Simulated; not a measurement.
Input, command and steps of a relaxation.

```yaml
crystal:
  lattice:
    - [4.0610229627, 0.0, 0.0]
    - [0.0, 4.0610229627, 0.0]
    - [0.0, 0.0, 6.6597471958]
  atoms:
    - { symbol: Sr, position: [0.0, 0.5, 0.6576] }
    - { symbol: Sr, position: [0.5, 0.0, 0.3424] }
    - { symbol: Ir, position: [0.0, 0.0, 0.0] }
    - { symbol: Ir, position: [0.5, 0.5, 0.0] }
    - { symbol: Rh, position: [0.0, 0.5, 0.1798] }
    - { symbol: Rh, position: [0.5, 0.0, 0.8202] }
basis:
  ecutwfc: 420
kpoints:
  mp_grid: { grid: [4, 4, 4] }
hamiltonian:
  xc: pbe
scf:
  occupations: { method: gaussian, width: 0.1 }
  lower_state_search: "off"
output:
  forces: true
  stress: true
  eigenvalues: true
relax:
  adjacent_minimum: "off"
  f_tol: 0.04
  max_steps: 70
  cell: { stress_tol: 0.4 }
```

```bash
dft run input.yaml --threads 1 --pin off --max-ram 2560MiB --backend cpu --events-out ev --progress --plain --runs-dir out
```

Method: DFT PBE, scalar-relativistic, plane waves, PAW.

Of 14 frames 9 are shown, positions in Å and forces in eV/Å; the SCF threshold varies from step to step. Steps run on the plane waves of an earlier cell, with a Pulay correction in the pressure. The basis is chosen afresh for the last frame, the zero of the energies, and at times for earlier ones too; energy and pressure step there, also at an unchanged geometry. Here that happened at step 12 (-19 meV/atom, 1.4 GPa); the frames before carry an error of that size.

```xyz
6
Lattice="4.0610 0.0000 0.0000 0.0000 4.0610 0.0000 0.0000 0.0000 6.6597" Properties=species:S:1:pos:R:3:forces:R:3 pbc="T T T" step=1 free_energy_over_end_meV_per_atom=638.07 pressure_GPa=43.84
Sr    0.0000    2.0305    4.3795    0.0000    0.0000   -1.2799
Sr    2.0305    0.0000    2.2803    0.0000    0.0000    1.2799
Ir    0.0000    0.0000    0.0000    0.0000    0.0000    0.0000
Ir    2.0305    2.0305    0.0000    0.0000    0.0000    0.0000
Rh    0.0000    2.0305    1.1974    0.0000    0.0000    4.7429
Rh    2.0305    0.0000    5.4623    0.0000    0.0000   -4.7429
6
Lattice="4.2588 0.0000 0.0000 0.0000 4.2588 0.0000 0.0000 0.0000 6.9229" Properties=species:S:1:pos:R:3:forces:R:3 pbc="T T T" step=2 free_energy_over_end_meV_per_atom=160.68 pressure_GPa=9.22
Sr    0.0000    2.1294    4.5025    0.0000    0.0000    0.1586
Sr    2.1294    0.0000    2.4205    0.0000    0.0000   -0.1586
Ir    0.0000    0.0000    0.0000    0.0000    0.0000    0.0000
Ir    2.1294    2.1294    0.0000    0.0000    0.0000    0.0000
Rh    0.0000    2.1294    1.3299    0.0000    0.0000    0.6433
Rh    2.1294    0.0000    5.5930    0.0000    0.0000   -0.6433
6
Lattice="4.3663 0.0000 0.0000 0.0000 4.3663 0.0000 0.0000 0.0000 7.2511" Properties=species:S:1:pos:R:3:forces:R:3 pbc="T T T" step=4 free_energy_over_end_meV_per_atom=105.79 pressure_GPa=0.59
Sr    0.0000    2.1832    4.8305    0.0000    0.0000   -0.0478
Sr    2.1832    0.0000    2.4207    0.0000    0.0000    0.0478
Ir    0.0000    0.0000    0.0000    0.0000    0.0000    0.0000
Ir    2.1832    2.1832    0.0000    0.0000    0.0000    0.0000
Rh    0.0000    2.1832    1.3265    0.0000    0.0000   -0.1970
Rh    2.1832    0.0000    5.9246    0.0000    0.0000    0.1970
6
Lattice="4.4202 0.0000 0.0000 0.0000 4.4202 0.0000 0.0000 0.0000 7.2563" Properties=species:S:1:pos:R:3:forces:R:3 pbc="T T T" step=5 free_energy_over_end_meV_per_atom=98.35 pressure_GPa=-0.29
Sr    0.0000    2.2101    4.8539    0.0000    0.0000   -0.0037
Sr    2.2101    0.0000    2.4024    0.0000    0.0000    0.0037
Ir    0.0000    0.0000    0.0000    0.0000    0.0000    0.0000
Ir    2.2101    2.2101    0.0000    0.0000    0.0000    0.0000
Rh    0.0000    2.2101    1.2684    0.0000    0.0000   -0.3509
Rh    2.2101    0.0000    5.9879    0.0000    0.0000    0.3509
6
Lattice="4.5607 0.0000 0.0000 0.0000 4.5607 0.0000 0.0000 0.0000 7.0774" Properties=species:S:1:pos:R:3:forces:R:3 pbc="T T T" step=7 free_energy_over_end_meV_per_atom=65.36 pressure_GPa=-1.10
Sr    0.0000    2.2803    4.7626    0.0000    0.0000    0.0433
Sr    2.2803    0.0000    2.3148    0.0000    0.0000   -0.0433
Ir    0.0000    0.0000    0.0000    0.0000    0.0000    0.0000
Ir    2.2803    2.2803    0.0000    0.0000    0.0000    0.0000
Rh    0.0000    2.2803    1.1001    0.0000    0.0000   -0.6638
Rh    2.2803    0.0000    5.9774    0.0000    0.0000    0.6638
6
Lattice="4.7318 0.0000 0.0000 0.0000 4.7318 0.0000 0.0000 0.0000 6.7529" Properties=species:S:1:pos:R:3:forces:R:3 pbc="T T T" step=8 free_energy_over_end_meV_per_atom=37.51 pressure_GPa=-2.02
Sr    0.0000    2.3659    4.5633    0.0000    0.0000   -0.1342
Sr    2.3659    0.0000    2.1895    0.0000    0.0000    0.1342
Ir    0.0000    0.0000    0.0000    0.0000    0.0000    0.0000
Ir    2.3659    2.3659    0.0000    0.0000    0.0000    0.0000
Rh    0.0000    2.3659    0.8655    0.0000    0.0000    0.3670
Rh    2.3659    0.0000    5.8874    0.0000    0.0000   -0.3670
6
Lattice="4.6838 0.0000 0.0000 0.0000 4.6838 0.0000 0.0000 0.0000 6.5099" Properties=species:S:1:pos:R:3:forces:R:3 pbc="T T T" step=10 free_energy_over_end_meV_per_atom=21.77 pressure_GPa=0.28
Sr    0.0000    2.3419    4.3152    0.0000    0.0000   -0.0665
Sr    2.3419    0.0000    2.1947    0.0000    0.0000    0.0665
Ir    0.0000    0.0000    0.0000    0.0000    0.0000    0.0000
Ir    2.3419    2.3419    0.0000    0.0000    0.0000    0.0000
Rh    0.0000    2.3419    0.9201    0.0000    0.0000   -0.0304
Rh    2.3419    0.0000    5.5898    0.0000    0.0000    0.0304
6
Lattice="4.6885 0.0000 0.0000 0.0000 4.6885 0.0000 0.0000 0.0000 6.5151" Properties=species:S:1:pos:R:3:forces:R:3 pbc="T T T" step=11 free_energy_over_end_meV_per_atom=21.63 pressure_GPa=0.01
Sr    0.0000    2.3443    4.3082    0.0000    0.0000    0.0067
Sr    2.3443    0.0000    2.2068    0.0000    0.0000   -0.0067
Ir    0.0000    0.0000    0.0000    0.0000    0.0000    0.0000
Ir    2.3443    2.3443    0.0000    0.0000    0.0000    0.0000
Rh    0.0000    2.3443    0.9120    0.0000    0.0000    0.0309
Rh    2.3443    0.0000    5.6030    0.0000    0.0000   -0.0309
6
Lattice="4.7273 0.0000 0.0000 0.0000 4.7273 0.0000 0.0000 0.0000 6.4747" Properties=species:S:1:pos:R:3:forces:R:3 pbc="T T T" step=14 free_energy_over_end_meV_per_atom=0.00 pressure_GPa=0.23
Sr    0.0000    2.3637    4.2815    0.0000    0.0000    0.0059
Sr    2.3637    0.0000    2.1932    0.0000    0.0000   -0.0059
Ir    0.0000    0.0000    0.0000    0.0000    0.0000    0.0000
Ir    2.3637    2.3637    0.0000    0.0000    0.0000    0.0000
Rh    0.0000    2.3637    0.8947    0.0000    0.0000   -0.0292
Rh    2.3637    0.0000    5.5800    0.0000    0.0000    0.0292
```

The start puts this composition into another compound's structure type, which needn't suit it. The cell swells from 18.3 to 24.1 Å³ an atom, so the end can be far from any stable crystal. At the end the space group is P4/nmm (tolerance 0.05 Å).

The run took 2.6 min on 1 thread of Intel(R) Xeon(R) Processor @ 2.70GHz, with other jobs on the host, peak memory 0.48 GiB.

The k mesh is coarse. Spin–orbit coupling is left out, which can shift energies with elements as heavy as these.